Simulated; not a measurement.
Method: DFT PBE, scalar-relativistic, plane waves, PAW. All cells share a 420 eV cutoff and Γ-centred k meshes spaced about 0.3 Å⁻¹ or finer (0.25 for metals, 2π included). These runs have no spin polarisation.

A search over trial structures of Ru2S3 gave this relaxed cell.

```xyz
5
Lattice="3.5639 0.0000 0.0000 -1.7819 3.0864 0.0000 0.0000 0.0000 7.4373" Properties=species:S:1:pos:R:3 pbc="T T T"
Ru    0.0000    0.0000    2.2156
Ru    0.0000    0.0000    5.2216
S     1.7819    1.0288    1.2350
S     1.7819    1.0288    6.2023
S     0.0000    2.0576    3.7186
```

**Question.** Is this structure dynamically stable?

**Answer.** As far as tested, yes. The phonons on a 2×2×1 q mesh of the computed 5-atom cell show no imaginary mode. (Phonon run: 12×12×4 k mesh, Gaussian smearing of 0.10 eV.) After random moves of the atoms it relaxes back. The optical modes at Γ run from 61 to 402 cm⁻¹. Ru has 3 S at 2.28 Å, 3 S at 2.55 Å and 1 Ru at 3.01 Å; around S on a site of symmetry 3m lie 3 Ru at 2.28 Å and 1 S at 2.47 Å; S on a site of symmetry -6m2 has 6 Ru at 2.55 Å.

Phonons of metals hang on the k mesh and the smearing.

Wall times, where recorded: PBE cell relaxation (5 atoms), 2.3 min on one thread; PBE phonon run, 3.3 min on 3 threads. They ran on Arm Neoverse V1. The times give a sense of scale, and aren't a controlled comparison. The hosts were shared, and the program was a development build.
